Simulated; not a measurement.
## Energy, volume and coordination in Si₂Sn₅

These are results of an electronic-structure code, DFT PBE, scalar-relativistic, plane waves, PAW, not measurements. All cells share a 420 eV cutoff and Γ-centred k meshes spaced about 0.3 Å⁻¹ or finer (0.25 for metals, 2π included). No spin polarisation.

Temperature and zero-point effects are left out. Rows are sorted by volume; energies count from the lowest form computed. Coordination counts Sn atoms around Si (those within 1.25 times the shortest such distance or 1.15 times the sum of covalent radii; a plus sign parts nearer from farther groups; the shortest distance is added where it exceeds 1.18 times the sum of covalent radii; a slash parts the counts of unlike sites). The table shows 5 of 6 forms computed.

| row | form | source | atoms | coordination | V (Å³/atom) | gap on mesh (eV) | ΔE (meV/atom) |
| --- | --- | --- | --- | --- | --- | --- | --- |
| 1 | I4/mmm | invented | 7 | Si 4 | 25.1 | 0 | 0 |
| 2 | R-3m | invented | 7 | Si 2+6/12 from 3.3 Å | 25.7 | 0 | 102 |
| 3 | P4mm | invented | 7 | Si 3 | 26.8 | 0 | ? |
| 4 | P6/mmm | invented | 7 | Si 2 | 28.6 | 0 | 113 |
| 5 | P4mm | invented | 7 | Si 5/8 | 30.8 | 0 | 104 |

The cell of row 3:

```cif
data_structure
_symmetry_space_group_name_H-M 'P4mm'
_symmetry_Int_Tables_number 99
_cell_length_a 4.2064
_cell_length_b 4.2064
_cell_length_c 10.6150
_cell_angle_alpha 90.000
_cell_angle_beta 90.000
_cell_angle_gamma 90.000
_cell_volume 187.82
loop_
_atom_site_label
_atom_site_type_symbol
_atom_site_symmetry_multiplicity
_atom_site_Wyckoff_symbol
_atom_site_fract_x
_atom_site_fract_y
_atom_site_fract_z
_atom_site_occupancy
Si1 Si 2 c 0.00000 0.50000 0.86827 1
Sn1 Sn 2 c 0.00000 0.50000 0.60702 1
Sn2 Sn 2 c 0.00000 0.50000 0.30847 1
Sn3 Sn 1 b 0.50000 0.50000 0.05133 1
```

**Question.** How far above the lowest form does the open row lie?

**Answer.** 39 meV/atom, which puts it above row 1 and below row 2. Counting Sn atoms around Si, row 3 has Si 3 and the lowest form (row 1) has Si 4.

An observed structure of this formula, if there is one, may be missing.

Cells relaxed within their symmetry can be saddle points. Some types were kept out of the candidates beforehand, so the set may lack a known form.

Wall time of the runs, where recorded: PBE cell relaxation (12 runs, 7 atoms), 32 s to 4.4 min each on one thread; PBE phonon run, 6.6 min on 3 threads. They ran on Intel Xeon Platinum 8259CL (Skylake/Cascade Lake). Launch command of the longest: `dft run input.yaml --threads 3 --pin off --max-ram 7680MiB --backend cpu --events-out ev --progress --plain --runs-dir out`. This isn't a like-for-like benchmark. The hosts were shared, so the times are rough. The program was a development build.
